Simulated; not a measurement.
**Relaxing KPb₂**

Method: DFT PBE, scalar-relativistic, plane waves, PAW. Cutoff 420 eV, Γ-centred k mesh, Gaussian smearing, no spin polarisation in the final step.

The start puts KPb₂ on the sites of a reported TbCd2 cell (P6/mmm, No. 191), with K in place of Tb, Pb in place of Cd, at a guessed volume.

```
CELL_PARAMETERS angstrom
5.46676 0.00000 0.00000
-2.73338 4.73435 0.00000
0.00000 0.00000 3.84512
ATOMIC_POSITIONS crystal
K 0.00000 0.00000 0.00000
Pb 0.33333 0.66667 0.50000
Pb 0.66667 0.33333 0.50000
```

Steps on the 12×12×12 mesh (3 atoms). 5 of 6 steps are shown, and the free energy counts from the last. Trial steps that were taken back and renewals of the plane-wave basis can be among the rows.

```tsv
step	ΔF (meV/atom)	V (Å³/atom)	P (GPa)
1	42.0	33.17	2.39
2	5.8	35.11	0.17
3	1.5	35.18	-0.13
4	0.2	34.88	-0.11
6	0.0	34.73	-0.04
```

A final relaxation ran on a 12×12×12 mesh. The relaxed crystal, P6/mmm (No. 191):

Space group P6/mmm (No. 191). a = 5.766 Å, b = 5.766 Å, c = 3.618 Å, α = 90.00°, β = 90.00°, γ = 120.00°
```csv
atom,site,symmetry,x,y,z
K,1a,6/mmm,0.0000,0.0000,0.0000
Pb,2d,-6m2,0.3333,0.6667,0.5000
```

```json
{
  "Volume per atom": "34.73 Å³",
  "Density": "7.23 g/cm³",
  "Energy over the elements": "-0.11 eV/atom",
  "Gap on the 12×12×12 mesh": "0 eV (a metal)"
}
```

The zero of energy is the elements' standard structures at the same level; no fitted shifts are applied.

The final run used a 12×12×12 mesh on its 3-atom cell and 0.10 eV smearing. For metals, differences of a few meV/atom aren't resolved. Spin–orbit coupling is left out.

A structure relaxed within its symmetry needn't be a true minimum.

Cost: 2 runs of about 1.4 core-minutes in all, on Intel Xeon Platinum 8488C (Sapphire Rapids) (shared hosts).